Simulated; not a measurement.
# Pressure against volume in Si2Sn5

The structure comes from a generated guess, relaxed at this level; another structure or a mixture of phases may lie lower.

Method: DFT PBE, scalar-relativistic, plane waves, PAW. Settings of the last relaxation (7-atom cell): 420 eV, 8×8×8 k points, Gaussian smearing of 0.10 eV, no spin polarisation.

```cif
data_structure
_symmetry_space_group_name_H-M 'P 1'
_symmetry_Int_Tables_number 1
_cell_length_a 6.2852
_cell_length_b 6.2852
_cell_length_c 6.2852
_cell_angle_alpha 101.090
_cell_angle_beta 101.090
_cell_angle_gamma 127.973
_cell_volume 175.90
loop_
_atom_site_label
_atom_site_type_symbol
_atom_site_fract_x
_atom_site_fract_y
_atom_site_fract_z
_atom_site_occupancy
Si1 Si 0.50000 0.00000 0.50000 1
Si2 Si 0.00000 0.50000 0.50000 1
Sn1 Sn 0.70177 0.70177 0.40354 1
Sn2 Sn 0.29823 0.29823 0.59646 1
Sn3 Sn 0.70177 0.29823 0.00000 1
Sn4 Sn 0.29823 0.70177 0.00000 1
Sn5 Sn 0.00000 0.00000 0.00000 1
```

The cell was set to several volumes, with shape and atoms relaxed at each where symmetry leaves them free. Pressure is positive in compression, and energies count from the lowest row. No row has a gap on its mesh.

```tsv
row	V (Å³/atom)	P (GPa)	ΔE (meV/atom)
1	22.113	8.97	74.5
2	22.867	6.11	39.2
3	23.621	?	?
4	24.375	1.69	3.8
5	25.129	-0.02	0.0
6	25.882	-1.47	3.6
7	26.636	-2.69	13.4
8	27.641	-4.00	34.5
```

Question: Find B = −V·ΔP/ΔV from rows 4 and 6 and from rows 1 and 2, and from the two its slope B′ and its value B0 at zero pressure.

Answer: Rows 4 and 6 give −(24.375 + 25.882)/2 × (-1.47 − (1.69))/(25.882 − 24.375) = 52.7 GPa at a mean pressure of 0.11 GPa. Rows 1 and 2 give −(22.113 + 22.867)/2 × (6.11 − (8.97))/(22.867 − 22.113) = 85.3 GPa at a mean pressure of 7.54 GPa. So B′ = (85.3 − 52.7)/(7.54 − (0.11)) = 4.39 and B0 = 52.7 − 4.39 × (0.11) = 52.2 GPa. A third-order Birch–Murnaghan fit to all the energies gives B0 = 52.2 GPa and B′ = 4.6.

Question: Estimate the pressure and energy of row 3.

Answer: From row 5, V0 = 25.129 × (1 + (-0.02)/52.2) = 25.119 Å³/atom. Murnaghan's form P = (B0/B′)·[(V0/V)^B′ − 1] gives (52.2/4.39) × [(25.119/23.621)^4.39 − 1] = 3.68 GPa; the computed pressure is 3.71 GPa, so the estimate is off by -0.03 GPa. The work of compression from row 4, with the mean of the two pressures, gives ΔE = 3.8 + (3.68 + 1.69)/2 × (24.375 − 23.621)/160.2 × 1000 = 16.4 meV/atom (1 eV/Å³ = 160.2 GPa); the computed value is 16.4 meV/atom.

All volumes keep the k mesh of the relaxed cell. A structure relaxed within its symmetry needn't be a true minimum.

Si2Sn5 stiffens steadily as it is compressed: the bulk modulus rises from 52.7 GPa near equilibrium to 85.3 GPa at a mean pressure of 7.54 GPa, while the pressure curve flattens under expansion. The cause is the usual asymmetry of cohesion, since overlap repulsion and electronic kinetic energy grow faster on compression than the attractive terms. Pressure and energy vary smoothly through all rows, with no sign of an abrupt structural or electronic collapse.

The equilibrium volume lies well below the composition-weighted average of diamond-type silicon and grey tin. Together with the missing gap, this suggests denser, metallic bonding rather than an open tetrahedral network. The modulus is accordingly far below that of diamond-type silicon and close to that of white tin, as might be expected of a tin-rich metal.

Silicon and tin are known to form no intermediate compound at ambient pressure, so these elastic values describe a hypothetical phase, and the energy minimum in volume is no evidence that it could be made.

Wall-clock times with 7 atoms in the input, where recorded: PBE fixed-volume relaxation (7 runs), 86 s to 2 min each; PBE cell relaxation (2 runs), 46 s to 2.8 min each. They ran on one thread of Intel Xeon Platinum 8259CL (Skylake/Cascade Lake). Launch command: `dft run input.yaml --threads 1 --pin off --max-ram 2560MiB --backend cpu --events-out ev --progress --plain --runs-dir out`. The times give a sense of scale, and aren't a controlled comparison. The hosts were shared, and the program was a development build.
